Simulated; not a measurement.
Method: DFT PBE, scalar-relativistic, plane waves, PAW. Cutoff 420 eV, Γ-centred meshes of about 0.25 Å⁻¹ or finer for metals and 0.3 Å⁻¹ for insulators (2π included), Gaussian smearing. No spin polarisation.

Temperature and zero-point effects are left out.

Compare these two cells of Si6Sn, each relaxed at this level.

A.

Space group P6/mmm (No. 191). a = 5.374 Å, b = 5.374 Å, c = 4.992 Å, α = 90.00°, β = 90.00°, γ = 120.00°
```tsv
atom	site	symmetry	x	y	z
Si	6i	2mm	0.5000	0.0000	0.2547
Sn	1a	6/mmm	0.0000	0.0000	0.0000
```

B.

Space group Im-3m (No. 229). a = 6.695 Å, b = 6.695 Å, c = 6.695 Å, α = 90.00°, β = 90.00°, γ = 90.00°
```json
{"atom": "Si", "site": "12d", "symmetry": "-4m.2", "x": "0.2500", "y": "0.5000", "z": "0.0000"}
{"atom": "Sn", "site": "2a", "symmetry": "m-3m", "x": "0.0000", "y": "0.0000", "z": "0.0000"}
```

Question: Which would you expect to be lower, and how large is the difference?

Answer: B is lower, by 75 meV/atom. A has space group P6/mmm (No. 191), 17.8 Å³/atom and no gap on its mesh; B has space group Im-3m (No. 229), 21.4 Å³/atom and no gap. Counting Si atoms around Sn (those within 1.25 times the shortest such distance or 1.15 times the sum of covalent radii, 1.27 where that leaves under three; the shortest distance is added where it exceeds 1.18 times the sum of covalent radii), A has Sn 12 from 3.0 Å and B has Sn 24 from 3.7 Å. The lower one is the more open, so pressure narrows the difference. Even the lower one lies +0.32 eV/atom against the reference forms of the elements (uncorrected), so neither is stable at this level. In A, Si is surrounded by 6 Si at 2.45–2.69 Å and 2 Sn at 2.97 Å; around Sn lie 12 Si at 2.97 Å. In B, around Si lie 4 Si at 2.37 Å, 2 Si at 3.35 Å and 4 Sn at 3.74 Å; Sn is surrounded by 24 Si at 3.74 Å (long against covalent radii, as for large ions). Both come from trial cells of a structure search, whose lowest cell (Cmcm, 19.4 Å³/atom) lies 111 meV/atom below the lower of the two.

Cells relaxed within their symmetry can be saddle points. Some structure types and database cells were kept out of the candidates from the start, so a known form may be missing.

Time and hardware: 3 of the runs behind this (PBE cell relaxation; inputs of 7 to 14 atoms) took 62 s to 11 min of wall time each, on one thread of AMD EPYC (Zen 3). Launch command: `dft run input.yaml --threads 1 --pin off --max-ram 2560MiB --backend cpu --events-out ev --progress --plain --runs-dir out`. The hosts were shared, and the program was a development build.
